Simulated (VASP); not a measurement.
IrO2, 3 atoms in the cell. It takes space group P6/mmm (No. 191, hexagonal). The conventional cell has a = 3.668 Å, b = 3.668 Å, c = 2.588 Å, α = 90.00°, β = 90.00°, γ = 120.00°. Ir (site symmetry 6/mmm) has 12 O at 2.48 Å and 2 Ir at 2.59 Å as nearest neighbours. O (site symmetry -6m2) is surrounded by 3 O at 2.12 Å. The cell was built by a generator and needn't be a form met in nature.

* Program: VASP 6.6.1
* Task: relaxation of cell and atoms
* Functional: PBE
* Potentials or basis: VASP PAW PBE potentials, release 64 (Ir, O)
* Cutoff: 600 eV
* k mesh: 8 × 8 × 10
* Occupations: fermi-dirac, width 0.05 eV
* Spin: no spin polarisation
* Hubbard terms: Ir d U = 3 eV
* Further INCAR settings: ALGO = Normal; EDIFF = 1e-06; IBRION = 2; EDIFFG = -0.02; NSW = 60; ISIF = 3

Potentials or basis: VASP PAW PBE potentials, release 64 (Ir, O).

Launch:

```bash
$ cat potpaw_PBE.64/Ir/POTCAR potpaw_PBE.64/O/POTCAR > POTCAR
$ mpirun -np 1 vasp_std > vasp.out
```

Hardware: 1 thread of Intel(R) Xeon(R) Platinum 8259CL CPU @ 2.50GHz (Skylake/Cascade Lake), with other jobs on the host.

Question: Estimate the wall time of this run.

Answer: It took 120 s on 1 thread of Intel(R) Xeon(R) Platinum 8259CL CPU @ 2.50GHz (Skylake/Cascade Lake), on a shared host, peak memory 0.22 GiB. Counts: scf iterations 29, k points 126, ion steps 3.
